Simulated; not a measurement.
**The perfect (5,0) GaN nanotube**

Aim: is the (5,0) GaN nanotube a metal or a semiconductor?

Main program and level: unnamed code; DFT PBE, plane waves, PAW; relaxation of a wire's period, in the first sound run; inputs show where later runs differ.

## Step 1: Set-up

The cell holds 20 atoms: 10 Ga and 10 N. Its edges and angles: a = 11.900 Å, b = 11.650 Å, c = 5.550 Å, α = 90.0°, β = 90.0°, γ = 90.0°. Vacuum lies along a and b. The structure's axis is c.

Structure file:

```xyz
20
Lattice="11.9000 0.0000 0.0000 0.0000 11.6500 0.0000 0.0000 0.0000 5.5500" Properties=species:S:1:pos:R:3
Ga    3.8870    7.3239    0.0000
Ga    3.8870    4.3263    0.0000
Ga    6.7379    8.2502    0.0000
Ga    6.7379    3.4000    0.0000
Ga    8.4998    5.8251    0.0000
N     3.8870    7.3239    1.8500
N     3.8870    4.3263    1.8500
N     6.7379    8.2502    1.8500
N     6.7379    3.4000    1.8500
N     8.4998    5.8251    1.8500
Ga    3.4000    5.8251    2.7750
Ga    5.1619    8.2502    2.7750
Ga    5.1619    3.4000    2.7750
Ga    8.0128    7.3239    2.7750
Ga    8.0128    4.3263    2.7750
N     3.4000    5.8251    4.6250
N     5.1619    8.2502    4.6250
N     5.1619    3.4000    4.6250
N     8.0128    7.3239    4.6250
N     8.0128    4.3263    4.6250
```

## Step 2: Relaxation of atoms and period

Band widths follow the bond lengths, so the wire is relaxed first. The atoms and the third cell vector are free; the box across stays fixed as vacuum. A Fermi-Dirac smearing is set since the result may be a metal. The pressure printed is a third of the stress's trace over the whole box, vacuum included; only the stress along the axis is relaxed.

input.yaml reads:

```yaml
crystal:
  lattice:
    - [11.9, 0.0, 0.0]
    - [0.0, 11.65, 0.0]
    - [0.0, 0.0, 5.55]
  atoms:
    - { symbol: Ga, position: [0.326637549, 0.628659802, 0.0] }
    - { symbol: Ga, position: [0.326637549, 0.371356566, 0.0] }
    - { symbol: Ga, position: [0.566206503, 0.708170874, 0.0] }
    - { symbol: Ga, position: [0.566206503, 0.291845494, 0.0] }
    - { symbol: Ga, position: [0.714268259, 0.500008184, 0.0] }
    - { symbol: "N", position: [0.326637549, 0.628659802, 0.333333333] }
    - { symbol: "N", position: [0.326637549, 0.371356566, 0.333333333] }
    - { symbol: "N", position: [0.566206503, 0.708170874, 0.333333333] }
    - { symbol: "N", position: [0.566206503, 0.291845494, 0.333333333] }
    - { symbol: "N", position: [0.714268259, 0.500008184, 0.333333333] }
    - { symbol: Ga, position: [0.285714286, 0.500008184, 0.5] }
    - { symbol: Ga, position: [0.433776042, 0.708170874, 0.5] }
    - { symbol: Ga, position: [0.433776042, 0.291845494, 0.5] }
    - { symbol: Ga, position: [0.673344996, 0.628659802, 0.5] }
    - { symbol: Ga, position: [0.673344996, 0.371356566, 0.5] }
    - { symbol: "N", position: [0.285714286, 0.500008184, 0.833333333] }
    - { symbol: "N", position: [0.433776042, 0.708170874, 0.833333333] }
    - { symbol: "N", position: [0.433776042, 0.291845494, 0.833333333] }
    - { symbol: "N", position: [0.673344996, 0.628659802, 0.833333333] }
    - { symbol: "N", position: [0.673344996, 0.371356566, 0.833333333] }
kpoints:
  mp_grid: { grid: [1, 1, 15] }
scf:
  occupations: { method: fermi_dirac, width: 0.05 }
hamiltonian:
  xc: pbe
relax:
  cell: { fix: [a, b, alpha, beta, gamma] }
  max_steps: 45
  f_tol: 0.03
```

On the command line:

```bash
$ dft run input.yaml --threads 4 --pin off --max-ram 16384MiB --backend cpu --events-out ev --progress --plain --runs-dir out
```

Numbers of over 12 decimals in the logs are rounded to 6 here.

What it wrote:

```text
Engine: dft, aarch64-unknown-linux-gnu
Pseudopotentials: kind: paw
Pseudopotential: Ga, paw, valence charge 13, recommended cutoff 420 eV (normal), Ga.paw
Pseudopotential: N, paw, valence charge 5, recommended cutoff 420 eV (normal), N.paw
Functional definition: PBE
  parameter kappa = 0.804
  parameter beta = 0.066725
  exchange = pbe_x(kappa = kappa, mu = beta*pi^2/3)
  correlation = pbe_c(beta = beta)
Crystal: 20 atoms, lattice volume = 769.424 Å³
Basis set: ecut = 420 eV, 15051 PW (Γ), exchange–correlation on 160×160×80 points (8 copies of the dense FFT grid, shifted against one another)
Bands: 110, of which v1, the nominal top of the filled ones, is band 90 counted from 1 (89 counted from 0)
Symmetry: 4 space group operations
Space group: Pmc21 (ITA 26), of the structure as read, at distance tolerance 9.2e-5 Å
k-points: 8 of 15 (time reversal used)
Non-local potential: Ga, projectors of the file, l = 0: 2, l = 1: 2, l = 2: 3, l = 3: 1
Non-local potential: N, projectors of the file, l = 0: 2, l = 1: 2, l = 2: 1
PAW form: soft (Blöchl's): semilocal exchange-correlation on the pseudo side does not see the compensation charge
PAW one-centre angular grid: Ga, 590 points (default); XC on 64 Gauss nodes
PAW one-centre angular grid: N, 110 points (default); XC on 64 Gauss nodes
Initial density: superposition of atomic densities (neutral atoms: chi_scale 0, normalization atom), corrected by the library's trained network
Initial wavefunctions: pseudopotential atomic-orbital guess
Functional: x = pbe(κ = 0.804, μ = 0.219515), c = pbe(β = 0.066725)
SCF iter   1: F=—  HF=-41667.411207 eV  |F-HF|=—  |Δ(HF+E_count)|=         —  Δρ=2.22e-3  dr2=4.71e-2  ethr=1.77e-3  ⟨swp⟩=6.1  Hψ=3745  notcnv=0  defer=23
preconditioner: auto → Resta (q_TF=auto, 2.142 Å⁻¹)  ε∞=2.5  [insulator: Δε(μ)=1.428 eV  Ē_g=14.623 eV  σ=0.050 eV  W_gap=1.00  n_scr=120 (ndim 8)  ℏωp=18.0 eV  f_vac=0.598  D(μ)=0.00/eV (n_scr^D=0)  ε∞_Penn≈2.5  vacuum switching on, ρ_ref=1.6e-2 e/Å³]
SCF iter   2: F=—  HF=-41667.414343 eV  |F-HF|=—  |Δ(HF+E_count)|=   3.14e-3  Δρ=1.15e-3  dr2=6.54e-3  ethr=2.62e-5  ⟨swp⟩=2.0  Hψ=1319  notcnv=0  defer=97
SCF iter   3: F=—  HF=-41667.417862 eV  |F-HF|=—  |Δ(HF+E_count)|=   3.52e-3  Δρ=4.47e-4  dr2=1.69e-3  ethr=3.64e-6  ⟨swp⟩=2.0  Hψ=1075  notcnv=0  defer=97
SCF iter   4: F=—  HF=-41667.418440 eV  |F-HF|=—  |Δ(HF+E_count)|=   5.78e-4  Δρ=1.09e-4  dr2=9.42e-5  ethr=9.36e-7  ⟨swp⟩=2.0  Hψ=1351  notcnv=0  defer=97
SCF iter   5: F=—  HF=-41667.418288 eV  |F-HF|=—  |Δ(HF+E_count)|=   1.52e-4  Δρ=4.97e-5  dr2=1.62e-5  ethr=5.23e-8  ⟨swp⟩=2.0  Hψ=1503  notcnv=0  defer=97
SCF iter   6: F=—  HF=-41667.418296 eV  |F-HF|=—  |Δ(HF+E_count)|=   8.40e-6  Δρ=2.37e-5  dr2=4.18e-6  ethr=9.01e-9  ⟨swp⟩=2.0  Hψ=1503  notcnv=0  defer=97
SCF iter   7: F=—  HF=-41667.418298 eV  |F-HF|=—  |Δ(HF+E_count)|=   2.16e-6  Δρ=1.17e-5  dr2=1.28e-6  ethr=2.32e-9  ⟨swp⟩=2.0  Hψ=1503  notcnv=0  defer=97
SCF iter   8: F=-41667.418298 eV  HF=-41667.418298 eV  |F-HF|=4.15e-8  |Δ(HF+E_count)|=   1.62e-7  Δρ=2.54e-6  dr2=5.19e-8  ethr=5.56e-11  ⟨swp⟩=3.0  Hψ=3365  notcnv=0
SCF 1 converged in 8 iterations: F = -41667.418298 eV  dr2 = 5.19e-8
  greatest PAW one-centre occupation: 0.996 electrons in one spin orbital (limit 2), on the Ga atom at site 1 (counted from 0), in its partial waves of l = 2
relax step   1: F+E_penalty+E_count = -41667.41829802 eV  Δ(F+E_penalty+E_count) = +0.000e0 eV  max|allowed force component| = 1.360e0 eV/Å  Δτ_max = 0.0000 Å  P = +2.602 GPa  Ω = 769.424 Å³  fix = [a, b, alpha, beta, gamma]  reactions: a +3.390, b +3.400 GPa  (8 SCF iters, dr2 threshold 1.00e-7 eV, accepted)
Crystal: 20 atoms, lattice volume = 761.596 Å³
Basis set: ecut = 420 eV, 14879 PW (Γ), exchange–correlation on 160×160×80 points (8 copies of the dense FFT grid, shifted against one another)
Initial density: handed on by an earlier stage of this run
Initial wavefunctions: those handed on with the density
iter 1 solved again at ethr=1.01e-3 eV; its pass at ethr=3.10e-3 eV (dr2=1.82e0 eV) is discarded
SCF iter   1: F=—  HF=-41669.186681 eV  |F-HF|=—  |Δ(HF+E_count)|=         —  Δρ=1.08e-2  dr2=1.80e0  ethr=1.01e-3  ⟨swp⟩=4.2  Hψ=4154  notcnv=0  defer=1
preconditioner: auto → Resta (q_TF=auto, 2.145 Å⁻¹)  ε∞=2.5  [insulator: Δε(μ)=1.588 eV  Ē_g=14.628 eV  σ=0.050 eV  W_gap=1.00  n_scr=120 (ndim 8)  ℏωp=18.1 eV  f_vac=0.588  D(μ)=0.00/eV (n_scr^D=0)  ε∞_Penn≈2.5  vacuum switching on, ρ_ref=1.6e-2 e/Å³]
SCF iter   2: F=—  HF=-41668.693005 eV  |F-HF|=—  |Δ(HF+E_count)|=   4.94e-1  Δρ=4.26e-3  dr2=1.14e-1  ethr=1.00e-3  ⟨swp⟩=4.0  Hψ=1659  notcnv=0  defer=25
SCF iter   3: F=—  HF=-41668.665652 eV  |F-HF|=—  |Δ(HF+E_count)|=   2.74e-2  Δρ=1.36e-3  dr2=8.08e-3  ethr=6.32e-5  ⟨swp⟩=2.6  Hψ=1336  notcnv=0  defer=65
SCF iter   4: F=—  HF=-41668.665938 eV  |F-HF|=—  |Δ(HF+E_count)|=   2.87e-4  Δρ=6.11e-4  dr2=2.27e-3  ethr=4.49e-6  ⟨swp⟩=2.4  Hψ=1574  notcnv=0  defer=67
SCF iter   5: F=—  HF=-41668.664773 eV  |F-HF|=—  |Δ(HF+E_count)|=   1.17e-3  Δρ=1.47e-4  dr2=1.08e-4  ethr=1.26e-6  ⟨swp⟩=2.0  Hψ=1540  notcnv=0  defer=67
SCF iter   6: F=—  HF=-41668.664660 eV  |F-HF|=—  |Δ(HF+E_count)|=   1.13e-4  Δρ=7.19e-5  dr2=4.12e-5  ethr=5.98e-8  ⟨swp⟩=2.0  Hψ=1552  notcnv=0  defer=67
SCF iter   7: F=—  HF=-41668.664648 eV  |F-HF|=—  |Δ(HF+E_count)|=   1.14e-5  Δρ=2.02e-5  dr2=4.15e-6  ethr=2.29e-8  ⟨swp⟩=2.0  Hψ=1473  notcnv=0  defer=68
SCF iter   8: F=—  HF=-41668.664650 eV  |F-HF|=—  |Δ(HF+E_count)|=   1.70e-6  Δρ=1.86e-5  dr2=3.26e-6  ethr=1.11e-9  ⟨swp⟩=5.0  Hψ=3132  notcnv=0
SCF iter   9: F=-41668.664649 eV  HF=-41668.664649 eV  |F-HF|=1.19e-7  |Δ(HF+E_count)|=   5.30e-7  Δρ=4.78e-6  dr2=2.09e-7  ethr=1.11e-9  ⟨swp⟩=2.9  Hψ=2872  notcnv=0
SCF 2 converged in 9 iterations: F = -41668.664649 eV  dr2 = 2.09e-7
  greatest PAW one-centre occupation: 0.996 electrons in one spin orbital (limit 2), on the Ga atom at site 0 (counted from 0), in its partial waves of l = 2
relax step   2: F+E_penalty+E_count = -41668.66464935 eV  Δ(F+E_penalty+E_count) = -1.246e0 eV  max|allowed force component| = 5.155e-1 eV/Å  Δτ_max = 0.1450 Å  P = +1.069 GPa  Ω = 761.596 Å³  energy of the carried Pulay correction = +6.892e-3 eV  fix = [a, b, alpha, beta, gamma]  reactions: a +1.354, b +1.367 GPa  (9 SCF iters, dr2 threshold 2.00e-6 eV, accepted)
Crystal: 20 atoms, lattice volume = 757.063 Å³
Basis set: ecut = 420 eV, 14803 PW (Γ), exchange–correlation on 160×160×80 points (8 copies of the dense FFT grid, shifted against one another)
iter 1 solved again at ethr=3.77e-4 eV; its pass at ethr=3.10e-3 eV (dr2=6.79e-1 eV) is discarded
[...]
SCF iter   7: F=-41668.859031 eV  HF=-41668.859032 eV  |F-HF|=5.14e-7  |Δ(HF+E_count)|=   6.01e-6  Δρ=1.50e-5  dr2=1.96e-6  ethr=1.11e-9  ⟨swp⟩=3.4  Hψ=3902  notcnv=0
SCF 3 converged in 7 iterations: F = -41668.859031 eV  dr2 = 1.96e-6
  greatest PAW one-centre occupation: 0.996 electrons in one spin orbital (limit 2), on the Ga atom at site 10 (counted from 0), in its partial waves of l = 2
relax step   3: F+E_penalty+E_count = -41668.85903130 eV  Δ(F+E_penalty+E_count) = -1.944e-1 eV  max|allowed force component| = 8.478e-2 eV/Å  Δτ_max = 0.0919 Å  P = +0.044 GPa  Ω = 757.063 Å³  energy of the carried Pulay correction = +1.092e-2 eV  fix = [a, b, alpha, beta, gamma]  reactions: a +0.090, b +0.108 GPa  (7 SCF iters, dr2 threshold 2.00e-6 eV, accepted)
[...]
relax step   4: F+E_penalty+E_count = -41668.86201110 eV  Δ(F+E_penalty+E_count) = -2.980e-3 eV  max|allowed force component| = 5.841e-2 eV/Å  Δτ_max = 0.0193 Å  P = -0.123 GPa  Ω = 756.990 Å³  energy of the carried Pulay correction = +1.098e-2 eV  fix = [a, b, alpha, beta, gamma]  reactions: a -0.133, b -0.117 GPa  (7 SCF iters, dr2 threshold 4.49e-7 eV, accepted)
[...]
relax step   5: F+E_penalty+E_count = -41668.86473280 eV  Δ(F+E_penalty+E_count) = -2.722e-3 eV  max|allowed force component| = 6.777e-3 eV/Å  Δτ_max = 0.0093 Å  P = +0.015 GPa  Ω = 756.988 Å³  energy of the carried Pulay correction = +1.098e-2 eV  fix = [a, b, alpha, beta, gamma]  reactions: a +0.010, b +0.027 GPa  (6 SCF iters, dr2 threshold 2.13e-7 eV, accepted)
Initial wavefunctions: pseudopotential atomic-orbital guess (no wavefunctions were taken with the density)
iter 1 solved again at ethr=5.56e-8 eV; its pass at ethr=3.10e-3 eV (dr2=1.00e-4 eV) is discarded
SCF iter   1: F=—  HF=-41668.855412 eV  |F-HF|=—  |Δ(HF+E_count)|=         —  Δρ=5.33e-5  dr2=3.00e-6  ethr=5.56e-8  ⟨swp⟩=4.0  Hψ=6669  notcnv=0
preconditioner: auto → Resta (q_TF=auto, 2.147 Å⁻¹)  ε∞=2.5  [insulator: Δε(μ)=1.705 eV  Ē_g=14.712 eV  σ=0.050 eV  W_gap=1.00  n_scr=120 (ndim 8)  ℏωp=18.1 eV  f_vac=0.583  D(μ)=0.00/eV (n_scr^D=0)  ε∞_Penn≈2.5  vacuum switching on, ρ_ref=1.6e-2 e/Å³]
SCF iter   2: F=—  HF=-41668.855137 eV  |F-HF|=—  |Δ(HF+E_count)|=   2.75e-4  Δρ=2.91e-5  dr2=1.47e-6  ethr=1.67e-9  ⟨swp⟩=2.0  Hψ=1600  notcnv=0
SCF iter   3: F=—  HF=-41668.855139 eV  |F-HF|=—  |Δ(HF+E_count)|=   2.43e-6  Δρ=1.19e-5  dr2=2.13e-7  ethr=8.19e-10  ⟨swp⟩=3.0  Hψ=1600  notcnv=0
SCF iter   4: F=—  HF=-41668.855140 eV  |F-HF|=—  |Δ(HF+E_count)|=   5.04e-7  Δρ=2.01e-6  dr2=3.87e-8  ethr=1.18e-10  ⟨swp⟩=2.0  Hψ=1600  notcnv=0
SCF iter   5: F=—  HF=-41668.855140 eV  |F-HF|=—  |Δ(HF+E_count)|=   6.62e-9  Δρ=6.15e-7  dr2=1.85e-9  ethr=2.15e-11  ⟨swp⟩=2.0  Hψ=1103  notcnv=0
SCF iter   6: F=—  HF=-41668.855140 eV  |F-HF|=—  |Δ(HF+E_count)|=  9.97e-10  Δρ=2.00e-7  dr2=2.27e-10  ethr=1.03e-12  ⟨swp⟩=2.0  Hψ=1577  notcnv=0
SCF iter   7: F=-41668.855140 eV  HF=-41668.855140 eV  |F-HF|=7.28e-12  |Δ(HF+E_count)|=  2.04e-10  Δρ=9.18e-8  dr2=4.56e-11  ethr=1.00e-12  ⟨swp⟩=4.0  Hψ=3043  notcnv=0
SCF 6 converged in 7 iterations: F = -41668.855140 eV  dr2 = 4.56e-11
relax step   6: F+E_penalty+E_count = -41668.85513977 eV  Δ(F+E_penalty+E_count) = +9.593e-3 eV  max|allowed force component| = 7.309e-3 eV/Å  Δτ_max = 0.0000 Å  P = -0.002 GPa  Ω = 756.988 Å³  fix = [a, b, alpha, beta, gamma]  reactions: a +0.003, b +0.017 GPa  stress off target by 2.63e-2 GPa on what of the cell is left free  SCF on the basis re-selected at this cell (its energy is not comparable with the rows above)  (7 SCF iters)
basis re-selected at this cell: Δ(F+E_penalty+E_count) = +9.593e-3 eV, ΔP = -0.017 GPa vs the last step (what re-selecting the basis moved, of the pressure what is left beyond the Pulay correction that the steps carried, after the strain that the cell walked since its last selection, with what the two solves' SCF thresholds leave and, on support functions, any second-order correction that the steps lacked; it is no m [...]
SCF converged after 7 iterations
Free energy (F): -41668.855140 eV
Harris-Foulkes:  -41668.855140 eV  (|F-HF|=7.28e-12)
Internal energy: -41668.855140 eV  (E = F + TS)
E sigma→0 (E₀):  -41668.855140 eV
Entropy (-TS):   -0.000000 eV (-0.000 meV/atom)
Fermi energy:    -0.104689 eV
--- Per-component energies (eV) ---
  E_band       = -1947.811129
  E_kinetic    = 2439.634344
  E_local      = -62587.110468  (includes V_loc(G=0)·N_el)
  E_nonlocal   = 4729.609673
  E_hartree    = 29566.580765
  E_xc         = -1276.846175
  E_vxc        = -1324.064451  (∫ρ·V_xc dr)
  E_paw        = -21182.503788  (= ΣΔE_a)
  E_vpaw       = -4339.040446  (= ΣTr[D̂ρ^β])
  E_aug_tail   = -0.000478  (compensation charges beyond the density's cutoff)
  E_ewald      = 6641.780988
  E_smearing   = -0.000000  (= −TS)
  E_closure    = 0.000000  (closes the sum)
  Σ components = -41668.855140   (vs F -41668.855140, Δ=0.00e0)
--- Forces (eV/Å), atoms counted from 1 ---
  atom   1  Ga    -0.00027599     0.00056387     0.00711407
  atom   2  Ga    -0.00027599    -0.00056387     0.00711407
  atom   3  Ga    -0.00000371     0.00056249     0.00700753
  atom   4  Ga    -0.00000371    -0.00056249     0.00700753
  atom   5  Ga     0.00049995     0.00000000     0.00727789
  atom   6  N     -0.00247546     0.00192300    -0.00715500
  atom   7  N     -0.00247546    -0.00192300    -0.00715500
  atom   8  N      0.00072302     0.00254917    -0.00695105
  atom   9  N      0.00072302    -0.00254917    -0.00695105
  atom  10  N      0.00345478     0.00000000    -0.00730893
  atom  11  Ga    -0.00049995     0.00000000     0.00727789
  atom  12  Ga     0.00000371     0.00056249     0.00700753
  atom  13  Ga     0.00000371    -0.00056249     0.00700753
  atom  14  Ga     0.00027599     0.00056387     0.00711407
  atom  15  Ga     0.00027599    -0.00056387     0.00711407
  atom  16  N     -0.00345478     0.00000000    -0.00730893
  atom  17  N     -0.00072302     0.00254917    -0.00695105
  atom  18  N     -0.00072302    -0.00254917    -0.00695105
  atom  19  N      0.00247546     0.00192300    -0.00715500
  atom  20  N      0.00247546    -0.00192300    -0.00715500
  max |Σ_I F_I| component: 1.19e-7 eV/Å
--- Stress (GPa, compression-positive) ---
        0.003399       0.000000       0.000000
        0.000000       0.017424       0.000000
        0.000000       0.000000      -0.026299
  P = ⅓ Tr σ = -0.0018 GPa (-0.018 kbar)
--- Relaxed structure (5 steps of the walk, 5 accepted, 1 SCFs on fresh bases) ---
  F+E_penalty+E_count = -41668.85513977 eV   max|allowed force component| = 7.309e-3 eV/Å   (the final SCF, on the basis selected at the relaxed cell)
  cell:  # Å, volume = 756.9880 Å³
    - [11.9, 0.0, 0.0]
    - [0.0, 11.65, 0.0]
    - [0.0, 0.0, 5.460295]
  atoms:
    - { symbol: Ga, position: [0.324965, 0.629766, -0.00288737] }
    - { symbol: Ga, position: [0.324965, 0.370251, -0.00288737] }
    - { symbol: Ga, position: [0.566808, 0.709858, -0.00291779] }
    - { symbol: Ga, position: [0.566808, 0.290158, -0.00291779] }
    - { symbol: Ga, position: [0.716438, 0.500008184, -0.00287751] }
    - { symbol: N, position: [0.311043, 0.640138, 0.336236] }
    - { symbol: N, position: [0.311043, 0.359878, 0.336236] }
    - { symbol: N, position: [0.572113, 0.726566, 0.336202] }
    - { symbol: N, position: [0.572113, 0.273450, 0.336202] }
    - { symbol: N, position: [0.733723, 0.500008184, 0.336279] }
    - { symbol: Ga, position: [0.283544, 0.500008184, 0.497122] }
    - { symbol: Ga, position: [0.433174, 0.709858, 0.497082] }
    - { symbol: Ga, position: [0.433174, 0.290158, 0.497082] }
    - { symbol: Ga, position: [0.675017, 0.629766, 0.497113] }
    - { symbol: Ga, position: [0.675017, 0.370251, 0.497113] }
    - { symbol: N, position: [0.266260, 0.500008184, 0.836279] }
    - { symbol: N, position: [0.427869, 0.726566, 0.836202] }
    - { symbol: N, position: [0.427869, 0.273450, 0.836202] }
    - { symbol: N, position: [0.688939, 0.640138, 0.836236] }
    - { symbol: N, position: [0.688939, 0.359878, 0.836236] }
```

Wall time 3.4 min (4 threads of Arm Neoverse N1, shared host); peak memory 1.9 GiB; 13 min of CPU time.

Relaxation path:

```csv
step,energy less that of the first step (eV),largest force component (eV/Å),pressure (GPa),volume (Å³)
1,0.0000,1.3600,2.60,769.42
2,-1.2464,0.5155,1.07,761.60
3,-1.4407,0.0848,0.04,757.06
4,-1.4437,0.0584,-0.12,756.99
5,-1.4464,0.0068,0.02,756.99
6*,-1.4368,0.0073,0.00,756.99
```

Relaxation steps marked * repeat the geometry before them on a plane-wave basis chosen anew for their cell, so energy and pressure can jump there.

Forces are held to the 4 operations that the run works with; a distortion that breaks them can't arise in this run.

```csv
cell as run,before,after,change
c (Å),5.550,5.460,-1.6 %
```

The atoms that moved most (Å, along periodic axes as changes of fractional coordinates times the final cell, across vacuum about the mean position):

```csv
atom,dx,dy,dz,length
N16,-0.232,0.000,0.016,0.232
N10,0.232,0.000,0.016,0.232
N6,-0.186,0.134,0.016,0.229
N7,-0.186,-0.134,0.016,0.229
N19,0.186,0.134,0.016,0.229
N20,0.186,-0.134,0.016,0.229
N9,0.070,-0.214,0.016,0.226
N18,-0.070,-0.214,0.016,0.226
```

Final coordinates:

```xyz
20
Lattice="11.9000 0.0000 0.0000 0.0000 11.6500 0.0000 0.0000 0.0000 5.4603" Properties=species:S:1:pos:R:3
Ga    3.8671    7.3368   -0.0158
Ga    3.8671    4.3134   -0.0158
Ga    6.7450    8.2698   -0.0159
Ga    6.7450    3.3803   -0.0159
Ga    8.5256    5.8251   -0.0157
N     3.7014    7.4576    1.8359
N     3.7014    4.1926    1.8359
N     6.8081    8.4645    1.8358
N     6.8081    3.1857    1.8358
N     8.7313    5.8251    1.8362
Ga    3.3742    5.8251    2.7144
Ga    5.1548    8.2698    2.7142
Ga    5.1548    3.3803    2.7142
Ga    8.0327    7.3368    2.7144
Ga    8.0327    4.3134    2.7144
N     3.1685    5.8251    4.5663
N     5.0916    8.4645    4.5659
N     5.0916    3.1857    4.5659
N     8.1984    7.4576    4.5661
N     8.1984    4.1926    4.5661
```

This step gave:

```yaml
cell_length_along_the_wire: 5.460 Å
```

The cell's length comes to 5.460 Å with spin left out.

(Part 1 of 3 ends here.)

[Logs are printed without paths, hosts, clocks, repeated set-up lines and the standing remarks that a program may print on its own settings, such as how far it seeks lower states.]

[Hosts, paths, dates, database ids (printed as entryN), source tags and the programs' standing remarks are cut or masked in the printed files.]
